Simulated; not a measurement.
## Structures of In3Ru: which is lowest?

Plane-wave DFT with scalar-relativistic PAW potentials, cutoff 420 eV, Γ-centred meshes chosen by cell and gap, Gaussian smearing with energies taken to zero width. Every cell was relaxed (cell and atoms) in a run of its own, within the symmetry of its start. Functional: PBE.

Relaxed structures (starts from databases or built by putting these elements on another compound's sites):
A. Fm-3m, 4 atoms in the computed cell, a = 6.928 Å; sites (symmetry × multiplicity) In -43m × 8 + m-3m × 4, Ru m-3m × 4; start: built
B. I4/mmm, 4 atoms in the computed cell, a = 4.265 Å, c = 8.754 Å; sites (symmetry × multiplicity) In -4m2 × 4 + 4/mmm × 2, Ru 4/mmm × 2; start: built
C. P6_3/mmc, 8 atoms in the computed cell, a = 5.999 Å, c = 5.113 Å; sites (symmetry × multiplicity) In mm2 × 6, Ru -6m2 × 2; start: built
D. Pm-3m, 4 atoms in the computed cell, a = 4.304 Å; sites (symmetry × multiplicity) In 4/mm.m × 3, Ru m-3m × 1; start: built
E. Pm-3n, 8 atoms in the computed cell, a = 5.446 Å; sites (symmetry × multiplicity) In -4m.2 × 6, Ru m-3. × 2; start: built

Q: Rank them by energy. Could pressure change the order?

A:
| structure | group | E − E(lowest) (meV/atom) | V (Å³/atom) | gap on mesh (eV) |
| --- | --- | --- | --- | --- |
| E | Pm-3n | 0.0 | 20.19 | 0.00 |
| B | I4/mmm | 31 | 19.90 | 0.00 |
| C | P6_3/mmc | 52 | 19.92 | 0.00 |
| D | Pm-3m | 123 | 19.94 | 0.00 |
| A | Fm-3m | 222 | 20.78 | 0.00 |

E is lowest, 31 meV/atom under B. The two lowest differ in volume by under 3 %, too little for a first-order estimate of what pressure does to that pair (other pairs aren't weighed here); with rigid cells even 3 % in favour of the higher one would need about 8 GPa. Other structures may lie lower than all of these, and vibrations aren't counted.

Timing: 5 timed runs behind this (PBE cell relaxation; inputs of 4 to 8 atoms) took 34 to 99 s of wall time each (median 82 s), on one thread of AMD EPYC 7B13 (Zen 3) or Intel Xeon at 2.8 GHz (Skylake/Cascade Lake). Launch command: `dft run input.yaml --threads 1 --pin off --max-ram 2560MiB --backend cpu --events-out ev --progress --plain --runs-dir out`. The hosts were shared with other jobs. The program was a development build.
